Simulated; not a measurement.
Level of theory: DFT PBE, scalar-relativistic, plane waves, PAW. Settings: cutoff 420 eV, Γ-centred meshes spaced at most about 0.3 Å⁻¹, and about 0.25 Å⁻¹ or finer for metals (2π included), Gaussian smearing. No spin polarisation in the final relaxations.

These are static total energies at zero pressure. All come from trial cells, and lower structures may exist.

Question: Order these relaxed structures of TiW2N3 by energy, lowest first, with the energy over the lowest of them.
A.

```
Ti W N
1.0
     2.96087    0.00000    0.00000
    -1.48043    2.56419    0.00000
     0.00000    0.00000    7.91465
Ti W N
1 2 3
Cartesian
  0.0000 0.0000 0.0000
  0.0000 1.7095 5.4099
  1.4804 0.8547 2.5048
  1.4804 0.8547 6.7074
  0.0000 0.0000 3.9573
  0.0000 1.7095 1.2072
```

B.

```
Ti W N
1.0
     2.87870    0.00000    0.00000
    -1.43935    2.49303    0.00000
     0.00000    0.00000    8.47278
Ti W N
1 2 3
Cartesian
  0.0000 1.6620 4.2364
  0.0000 1.6620 1.4363
  0.0000 1.6620 7.0365
  0.0000 0.0000 0.0000
  0.0000 0.0000 2.7915
  0.0000 0.0000 5.6813
```

C.

```
Ti W N
1.0
     4.97442    0.00000    0.00000
    -2.48721    4.30797    0.00000
     0.00000    0.00000    2.81437
Ti W N
1 2 3
Cartesian
  0.0000 0.0000 1.4072
  2.4872 1.4360 1.4072
  0.0000 2.8720 1.4072
  3.3208 0.0000 0.0000
  0.8268 1.4321 0.0000
  -1.6604 2.8759 0.0000
```

Answer: C (0 meV/atom), B (61 meV/atom), A (270 meV/atom). Forms: C Ti and W ordered on tungsten carbide sites, P-62m; B Ti and W ordered on tungsten carbide sites, P-6m2; A Ti and W ordered on rock salt sites, P-3m1. Counting N atoms around Ti and W (those within 1.25 times the shortest such distance or 1.15 times the sum of covalent radii): C has Ti 6, W 6; B has Ti 6, W 6; A has Ti 6, W 6.

These runs have no spin–orbit coupling, which can matter for W. Cells relaxed within their symmetry can be saddle points. Some structure types and database cells were kept out of the candidates from the start, so a known form may be missing.

Run times: 3 of the runs behind this (PBE cell relaxation; inputs of 6 atoms) needed 55 s to 3.2 min of wall time each, on one thread of Arm Neoverse V2. Launch command: `dft run input.yaml --threads 1 --pin off --max-ram 2560MiB --backend cpu --events-out ev --progress --plain --runs-dir out`. The hosts were shared, so the times are rough. The program was a development build.
